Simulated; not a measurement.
A crystal relaxed with r2SCAN in a PAW code has space group I-42d (No. 122) and a = 7.146 Å, c = 10.613 Å.

```json
{"atom": "Na", "site": "4a", "x": "0.0000", "y": "0.0000", "z": "0.0000"}
{"atom": "Te", "site": "8d", "x": "0.3053", "y": "0.2500", "z": "0.1250"}
{"atom": "Xx", "site": "4b", "x": "0.5000", "y": "0.5000", "z": "0.0000"}
```

With r2SCAN the gap is 1.98 eV and direct, at Γ. The HSE06 gap is direct at Γ: 2.30 eV. Meshes: r2SCAN 6×6×6, HSE06 4×4×4.

Question: Which element is Xx?
A. B
B. Al
C. Ga
D. In

Answer: C. Xx is Ga: NaGaTe2, ordered on the zincblende lattice (I-42d) with 8 atoms a cell. Na has 4 Te at 3.12 Å; Te has 2 Ga at 2.62 Å and 2 Na at 3.12 Å; Ga has 4 Te at 2.62 Å.

All values are calculated for a non-magnetic cell, which may be hypothetical.

Spin-orbit coupling is left out, which matters wherever the heavy atoms make up the band edges.

Timing: 6 timed runs behind this (inputs of 8 atoms) took 47 s to 4.2 min of wall time each (median 2.4 min), on 2 threads of AMD EPYC 7R13 (Zen 3), plus one NVIDIA H100 GPU for 2 of the runs. The hosts were shared, and the program was a development build.
